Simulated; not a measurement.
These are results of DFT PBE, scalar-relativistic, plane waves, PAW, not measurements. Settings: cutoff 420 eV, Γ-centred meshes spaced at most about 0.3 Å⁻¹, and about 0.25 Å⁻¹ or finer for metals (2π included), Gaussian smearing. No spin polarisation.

Formation energies are uncorrected and refer to the elements' standard structures at the same level.

All energies are static (0 K, no zero-point motion). Larger cells and other orderings weren't all tried, so the list isn't exhaustive. These runs have no spin–orbit coupling, which can matter for I. An odd number of electrons in the primitive cell allows no gap without spin; a larger cell or a magnetic state could open one. The cell is a metal run without spin; a magnetic state may lie lower. The reference form of I is held partly by dispersion forces, which this level lacks.

A search for Sr₂I gave 4 distinct relaxed structures. Coordination counts I atoms around Sr (those within 1.25 times the shortest such distance or 1.15 times the sum of covalent radii; the shortest distance is added where it is long for a bond). Cells relaxed within their symmetry can be saddle points.

Task: What is the best candidate for Sr₂I?

Result: The one with the anti-cadmium iodide type, space group P-3m1 (No. 164), reached from: close-packed metal layers stacked AB. It has a = 4.335 Å, c = 8.447 Å, 45.8 Å³/atom, no gap on the mesh. Sr has 3 I at 3.57 Å and 9 Sr at 4.19–4.33 Å; I is surrounded by 6 Sr at 3.57 Å and 6 I at 4.33 Å. Its energy over the elements is −0.78 eV/atom. Whether it is stable depends on the other phases of the system, which aren't compared here. An observed structure of this formula, if there is one, may be missing.

```xyz
3
Lattice="4.3350 0.0000 0.0000 -2.1675 3.7542 0.0000 0.0000 0.0000 8.4472" Properties=species:S:1:pos:R:3 pbc="T T T"
Sr    0.0000    2.5028    6.7693
Sr    2.1675    1.2514    1.6779
I     0.0000    0.0000    4.2236
```

Task: How much higher is the P6/mmm structure with 51.8 Å³/atom and coordination Sr 6 from 4.3 Å (reached from: AlB2 type (P6/mmm))?

Result: 0.58 eV/atom. It has no gap on its mesh.

Task: How much higher is the Pnnm structure with 48.5 Å³/atom and coordination Sr 3 (reached from: anti-CaCl2 type (Pnnm))?

Result: 146 meV/atom. It has the anti-CaCl2 type. It has no gap on its mesh.
